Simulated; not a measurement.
## Ta started on a Zr site in cubic perovskite SrZrO3, 40 atoms, charge +1

All numbers come from an electronic-structure code (PAW, plane waves, no spin–orbit coupling) at the single k point (¼, ¼, ¼) without its symmetry partners. The atoms were relaxed with PBEsol in a fixed cell; other functionals are single points on those atoms unless said otherwise. The valence top and gap of the host come from its small cell on a dense mesh, with the band extrema sought between the mesh points, lined up by the mean potential, PBEsol gap 3.31 eV, HSE06 gap 4.90 eV. The charge correction uses an assumed dielectric constant of 30.

Cell: a = 8.260 Å, b = 8.260 Å, c = 8.260 Å, α = 90.00°, β = 90.00°, γ = 90.00°.

Nearest atoms after relaxation, from the placed atom (for vacancies from the middle of the vacant sites): O at 2.01 Å, O at 2.02 Å, O at 2.02 Å, O at 2.02 Å, O at 2.02 Å, O at 2.02 Å, Sr at 3.49 Å, Sr at 3.49 Å.

Chemical potentials μ are those of reference phases of the elements at zero temperature by the same functional (the usual solids, diamond for C, grey Sn, and the molecules H2, N2, O2, F2, Cl2, Br2 and S8).

| functional | E(defect) − E(host) − Σ nμ + q·E_VBM (eV) | monopole (eV) | alignment (eV) | formation energy at E_F = VBM (eV) | moment (μB) | wall time, shared host |
| --- | --- | --- | --- | --- | --- | --- |
| PBEsol | -2.78 | 0.08 | 0.02 | -2.68 | 0 (no spin) | 7.6 s on NVIDIA GB300 (relaxation) |
| HSE06 | -3.41 | 0.08 | 0.02 | -3.31 | 0 (no spin) | 12 s on NVIDIA GB300 |

Task: How does the monopole term follow by hand for this cubic cell?

Result: q²·α·e²/(4πε₀)/(2εL) with the Madelung constant α = 2.837 and e²/4πε₀ = 14.40 eV·Å: 1 × 2.837 × 14.40 / (2 × 30 × 8.260) = 0.08 eV.

HSE06 one-electron levels near the gap (the ten most localised at most), from the host's valence top, not corrected for the charge's images:

```csv
level (eV),spin,filling,atoms sharing it,element of the atom with most weight
4.95,both,0.00,8.7,Ta
5.01,both,0.00,8.3,Ta
5.04,both,0.00,8.3,Ta
```

All elements are taken at their own reference at once; growth conditions shift these energies, within the limits that competing phases set.

The ideal cubic host may itself distort, and that gain is in these energies.

The runs had no spin; a d shell or close levels can favour a state with a moment.

One k point and a cell of this size can leave errors of several tenths of an eV in such numbers.
